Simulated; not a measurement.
Method: DFT PBE, scalar-relativistic, plane waves, PAW. Cutoff 420 eV, Γ-centred meshes of about 0.25 Å⁻¹ or finer for metals and 0.3 Å⁻¹ for insulators (2π included), Gaussian smearing. No spin polarisation.

Relaxed structures of Si₂Sb₅Se, with energies over the first row. Coordination counts Sb or Si atoms around Se (for each partner element, those within 1.25 times its shortest distance or 1.15 times the sum of covalent radii, where it is the nearest in units of that sum or under 1.3; a plus sign parts groups by distance over the sum of covalent radii; the shortest distance is added where it exceeds 1.18 times the sum of covalent radii).

```json
{"#": "1", "form": "P-3m1", "sites": "Si 2d; Sb 2d, 2d, 1b; Se 1a", "V (Å³/atom)": "25.6", "coordination": "Se 6 from 2.8 Å", "ΔE (meV/atom)": "0"}
{"#": "2", "form": "I4/mmm", "sites": "Si 4c; Sb 4d, 4e, 2a; Se 2b", "V (Å³/atom)": "26.2", "coordination": "Se 2+4", "ΔE (meV/atom)": "30"}
{"#": "3", "form": "I4/mmm", "sites": "Si 4c; Sb 8h, 2a; Se 2b", "V (Å³/atom)": "25.9", "coordination": "Se 6", "ΔE (meV/atom)": "50"}
```

A further structure, relaxed alike:

```
CELL_PARAMETERS angstrom
-4.20109 4.20109 3.09608
4.20109 -4.20109 3.09608
4.20109 4.20109 -3.09608
ATOMIC_POSITIONS crystal
Si 0.25000 0.75000 0.50000
Si 0.75000 0.25000 0.50000
Sb 0.17876 0.68442 0.86317
Sb 0.68442 0.82124 0.50566
Sb 0.31558 0.17876 0.49434
Sb 0.82124 0.31558 0.13683
Sb 0.50000 0.50000 0.00000
Se 0.00000 0.00000 0.00000
```

Task: Place it among the others.

Result: It is the lowest, 31 meV/atom below row 1, with space group I4/m (No. 87) and 27.3 Å³/atom. Counting Sb or Si atoms around Se, this cell has Se 6 and row 1 has Se 6 from 2.8 Å. Row 1 holds Sb–Sb nets (shortest 3.05 Å); in this cell the shortest Sb–Sb distance is 3.11 Å, near bonding range too. Around Si lie 4 Sb at 2.66 Å and 2 Si at 3.10 Å; Sb on a site of symmetry m is surrounded by 2 Si at 2.66 Å, 1 Se at 3.05 Å, 1 Sb at 3.11 Å and 2 Sb at 3.50 Å; Sb on a site of symmetry 4/m is surrounded by 2 Se at 3.10 Å and 4 Sb at 3.11 Å; Se is surrounded by 6 Sb at 3.05–3.10 Å.

Even the lowest cell shown lies +0.16 eV/atom against the elements' standard structures at this level. For metals, differences of a few meV/atom aren't resolved. Spin–orbit coupling, which can matter for Sb, is left out. The further cell has imaginary phonons (to 44i cm⁻¹), so it is a saddle point at this level. Other cells relaxed within their symmetry can be saddle points. Some candidate types were left out of the draw beforehand, so a known form may be missing.

Wall-clock times, where recorded: PBE cell relaxation (4 runs, 8 atoms), 2 to 4.8 min each on one thread; PBE phonon run, 9.8 min on 3 threads. They ran on Intel Xeon Platinum 8175M (Skylake/Cascade Lake). Launch command of the longest: `dft run input.yaml --threads 3 --pin off --max-ram 7680MiB --backend cpu --events-out ev --progress --plain --runs-dir out`. This isn't a like-for-like benchmark. The hosts were shared, and the program was a development build.
